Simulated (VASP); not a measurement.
Here is a VASP 6.6.1 calculation.

The input POSCAR:

```
ZrN
1.0
    3.1366400000      0.0000000000      0.0000000000
   -1.5683200000      2.7164100000      0.0000000000
    0.0000000000      0.0000000000      2.9186900000
Zr N
1 1
Direct
    0.6666700000      0.3333300000      0.0000000000
    0.3333300000      0.6666700000      0.5000000000
```

Contents of INCAR.step1:

```
  ALGO = Normal
  EDIFF = 1E-8
  EDIFFG = -0.002
  ENCUT = 600
  IBRION = 2
  ISIF = 3
  ISMEAR = 0
  LASPH = True
  LCHARG = False
  LREAL = False
  LWAVE = False
  NELM = 60
  NSW = 40
  PREC = Accurate
  SIGMA = 0.02
```

Contents of INCAR.step2:

```
  ALGO = Normal
  EDIFF = 1E-8
  ENCUT = 600
  IBRION = 6
  ISIF = 2
  ISMEAR = 0
  LASPH = True
  LCHARG = False
  LREAL = False
  LWAVE = False
  NELM = 60
  NFREE = 2
  NSW = 1
  POTIM = 0.015
  PREC = Accurate
  SIGMA = 0.02
```

Contents of KPOINTS:

```
k-points
0
Gamma
  7 7 7
```

Potentials or basis: VASP PAW LDA potentials, release 64 (Zr_sv, N).

The run is started by

```bash
$ cat potpaw_LDA.64/Zr_sv/POTCAR potpaw_LDA.64/N/POTCAR > POTCAR
$ cp INCAR.step1 INCAR
$ mpirun -np 1 vasp_std > vasp.out
$ cp CONTCAR POSCAR
$ cp INCAR.step2 INCAR
$ mpirun -np 1 vasp_std > vasp.out
```

(1) Estimate the highest phonon frequency at Γ, LO-TO splitting left out.

(2) Estimate the space group after relaxing (to 0.05 Å).

(3) Predict the relaxed volume.

(4) What does it give for the relaxed cell?

Answers

(1) 494 cm⁻¹.

(2) P-6m2 (No. 187).

(3) 11.85 Å³/atom.

(4) a = 3.083 Å, b = 3.083 Å, c = 2.878 Å, α = 90.00°, β = 90.00°, γ = 120.00°.

Time and hardware: the LDA phonon run behind this took 3 min of wall time on one MPI rank of Intel Xeon 6975P-C (Granite Rapids). The host was shared, so the time is rough.
